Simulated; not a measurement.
A decomposition energy, worked out: Pd3PtS8

These are results of DFT PBE, scalar-relativistic, plane waves, PAW, not measurements. All cells share a 420 eV cutoff and Γ-centred k meshes spaced at most about 0.3 Å⁻¹ (2π included). No spin polarisation.

Formation energies are uncorrected and refer to the elements' standard structures at the same level.

Temperature and zero-point effects are left out. Weakly bound directions are ill-defined at this level, which has no dispersion term (Pd3PtS8 P-3m1, PdS2 Pbca, PtS2 P-3m1). These runs have no spin–orbit coupling, which can matter for Pt. The reference form of S is held partly by dispersion forces, which this level lacks.

A trial structure of Pd3PtS8 (reached from: Pd and Pt ordered on cadmium iodide sites; relaxed: space group P-3m1 (No. 164), a = 3.562 Å, c = 25.019 Å) has a formation energy of -0.230 eV/atom. At its composition the lowest mixture among the elements and 9 reference phases computed alike (others may be missing) consists of these:

```
       phase             source  ΔE_f (eV/atom)
 PdS2 (Pbca)  Materials Project          -0.289
PtS2 (P-3m1)                COD          -0.374
```

Task: Write the balanced decomposition and find its energy per atom, per formula unit and per mole of formula units.

Result: Balancing Pd, Pt and S gives Pd3PtS8 → 3 PdS2 + PtS2. The left side holds 12 atoms, and the products take 9/12 (PdS2) and 3/12 (PtS2) of them. The mixture therefore lies at 9/12 × (-0.289) + 3/12 × (-0.374) = -0.310 eV/atom. The reaction energy is -0.310 − (-0.230) = -0.080 eV/atom. Times 12 atoms that is -0.960 eV per Pd3PtS8, and times 96.485 it is -93 kJ per mole of Pd3PtS8. Decomposition is downhill, so the trial structure is unstable against this mixture.
